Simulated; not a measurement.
Method: DFT PBE, scalar-relativistic, plane waves, PAW. Cutoff 420 eV, Γ-centred meshes of about 0.25 Å⁻¹ or finer for metals and 0.3 Å⁻¹ for insulators (2π included), Gaussian smearing. No spin polarisation.

A search over trial structures of CuMo7 gave this relaxed cell.

```
CELL_PARAMETERS angstrom
1.58377 -2.19784 0.00000
1.58377 2.19784 0.00000
0.00000 0.00000 17.69579
ATOMIC_POSITIONS crystal
Cu 0.00000 0.00000 0.00000
Mo 0.50000 0.50000 0.37243
Mo 0.00000 0.00000 0.50000
Mo 0.50000 0.50000 0.62757
Mo 0.50000 0.50000 0.87971
Mo 0.50000 0.50000 0.12029
Mo 0.00000 0.00000 0.75474
Mo 0.00000 0.00000 0.24526
```

**Question.** Is it a true minimum?

**Answer.** As far as tested, yes. The phonons at Γ show no imaginary mode. (Phonon run: 12×12×2 k mesh, Gaussian smearing of 0.10 eV.) After random moves of the atoms it relaxes back. Other q points weren't tested. The optical modes at Γ run from 28 to 260 cm⁻¹. Cu has 4 Mo at 2.65 Å, 4 Cu at 2.71 Å, 4 Mo at 3.06 Å and 2 Cu at 3.17 Å; around Mo on a site of symmetry mm2 lie 8 Mo at 2.71–2.76 Å and 6 Mo at 3.15–3.17 Å; Mo on a site of symmetry mmm is surrounded by 8 Mo at 2.71–2.76 Å and 6 Mo at 3.15–3.17 Å; around Mo on a second site of symmetry mm2 lie 2 Cu at 2.65 Å, 6 Mo at 2.71–2.72 Å, 2 Cu at 3.06 Å and 4 Mo at 3.12–3.17 Å; 1 more site not described.

Phonons of metals hang on the k mesh and the smearing.

Wall times, where recorded: PBE cell relaxation (8 atoms), 3.2 min on one thread; PBE phonon run, 8.6 min on 3 threads. They ran on Intel Xeon at 2.7 GHz. Launch command of the longer: `dft run input.yaml --threads 3 --pin off --max-ram 7680MiB --backend cpu --events-out ev --progress --plain --runs-dir out`. Each time covers all that its run computed. The hosts were shared, so the times are rough. The program was a development build.
